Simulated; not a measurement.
Fe-57 Mössbauer parameters in LaFeAsO

Cell: a structure deposited in the COD whose atoms were relaxed with PBE, the cell held.

```
La Fe As O
1.0
     4.03533    0.00000    0.00000
     0.00000    4.03533    0.00000
     0.00000    0.00000    8.74090
La Fe As O
2 2 2 2
Direct
  0.50000 0.00000 0.14362
  0.00000 0.50000 0.85638
  0.00000 0.00000 0.50000
  0.50000 0.50000 0.50000
  0.50000 0.00000 0.63658
  0.00000 0.50000 0.36342
  0.00000 0.00000 0.00000
  0.50000 0.50000 0.00000
```

Atoms are numbered from 1 in the order listed; like atoms form one site, named after its first atom.

Computed with an electronic-structure code: DFT, PBE, plane waves and PAW, scalar-relativistic, collinear spin, 420 eV cutoff, Γ-centred 12×12×6 k-points, Fermi–Dirac smearing 0.05 eV. Start moments as typed (μB): 0 0 3 -3 0 0 0 0 by atom.

Isomer shifts (against α-Fe) follow from the electron density at the nucleus, δ = α(ρ − ρ₀), with α = -0.366 mm s⁻¹ a₀³ and ρ₀ = 14904.00 a₀⁻³ from a line fitted to 10 measured compounds at this level of theory (rms miss 0.11 mm/s). ΔE_Q = ½eQV_zz(1 + η²/3)^½ with Q = 0.160 b for the 14.4 keV state. B_c is the Fermi-contact field along the atom's own moment; orbital and dipolar fields are not included.

Task: Where do the absorption lines lie when the magnetic splitting is averaged out (above the ordering temperature, with the gradients of this state)?

Result: Fe (2 atoms a cell): δ = 0.44, |ΔE_Q| = 0.03 mm/s, a doublet too narrow to resolve, seen as one line at 0.44 mm/s.

The largest force is 0.3 eV/Å, so the atoms aren't at the calculated equilibrium and relaxing them would move these values. The run finds no gap above 0.1 eV (a metal, or nearly one), so the gradients can move by 10 % or more with the k-mesh. Semilocal functionals can leave a metal where correlation in the d or f shell opens a gap in the real compound, and that would change the values at and beside Fe. With these PAW files V_zz is typically within 2 to 3 % of all-electron values, but misses above 10 % occur on Fe. The magnetic order is the one that the run reached from its start moments, not necessarily the measured one. Semilocal functionals underestimate the core's spin polarisation, so contact fields of ionic iron come out too small in magnitude. On Fe B_c is a small difference of large parts, and can be wrong severalfold and even in sign.

Timing: the run behind this (8 atoms in its input) needed 66 s of wall time on 4 threads of Intel Xeon 6975P-C (Granite Rapids), with a peak memory of 1.6 GiB. The command was `dft run input.yaml --threads 4 --pin off --max-ram 8192MiB --backend cpu --events-out ev --progress --plain --runs-dir out`. The host was shared, so the time is rough. The program was a development build.
